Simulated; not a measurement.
Theory: DFT PBE, scalar-relativistic, plane waves, PAW. All cells share a 420 eV cutoff and Γ-centred k meshes spaced about 0.3 Å⁻¹ or finer (0.25 for metals, 2π included). No spin polarisation.

Temperature and zero-point effects are left out.

Compare these two cells of Ge3I, each relaxed at this level.

A.

```
Ge I
1.0
     3.97914    0.00000    0.00000
    -1.98957    3.44603    0.00000
     0.00000    0.00000    7.52953
Ge I
3 1
Cartesian
  0.0000 2.2974 1.3831
  1.9896 1.1487 6.1464
  0.0000 0.0000 0.0000
  0.0000 0.0000 3.7648
```

B.

```
Ge I
1.0
     3.38042    1.95169    8.16077
    -3.38042    1.95169    8.16077
     0.00000   -3.90337    8.16077
Ge I
6 2
Direct
  0.18072 0.18072 0.18072
  0.56053 0.88218 0.21963
  0.21963 0.56053 0.88218
  0.88218 0.21963 0.56053
  0.50858 0.50858 0.50858
  0.93824 0.93824 0.93824
  0.04543 0.04543 0.04543
  0.80614 0.80614 0.80614
```

**Question.** Which is lower in energy, and by how much?

**Answer.** B is lower, by 13 meV/atom. A has space group P-3m1 (No. 164), 25.8 Å³/atom and no gap on its mesh; B has space group R3 (No. 146), 40.4 Å³/atom and a gap of 0.40 eV. Counting Ge atoms around I (those within 1.25 times the shortest such distance or 1.15 times the sum of covalent radii; a plus sign parts nearer from farther groups; the shortest distance is added where it is long for a bond; a slash parts the counts of unlike sites), A has I 6+2 from 3.3 Å and B has I 1/4. B holds Ge–Ge nets (shortest 2.49 Å); in A the shortest Ge–Ge distance is 2.68 Å, near bonding range too. Even the lower one lies +0.20 eV/atom against the reference forms of the elements (uncorrected), so neither is stable at this level. Both come from trial cells of a structure search, whose lowest cell (P-3m1, 30.5 Å³/atom) lies 55 meV/atom below the lower of the two.

The k mesh leaves some 4 meV/atom of noise in the energy of each metallic cell. Weakly bound directions are ill-defined at this level, which has no dispersion term (R3), and this can change margins and order among such cells. These runs have no spin–orbit coupling, which can matter for I. Kohn–Sham gaps at this level usually fall short of measured ones. The missing spin–orbit coupling can work the other way here. In P-3m1 an odd number of electrons in the primitive cell allows no gap without spin; a larger cell or a magnetic state could open one. Cells relaxed within their symmetry can be saddle points. Some structure types and database cells were kept out of the candidates from the start, so a known form may be missing.

Run times: 3 of the runs behind this (PBE cell relaxation; inputs of 4 to 8 atoms) took 95 s to 9.4 min of wall time each, on one thread of Arm Neoverse V2. Launch command: `dft run input.yaml --threads 1 --pin off --max-ram 2560MiB --backend cpu --events-out ev --progress --plain --runs-dir out`. The hosts were shared, so the times are rough. The program was a development build.
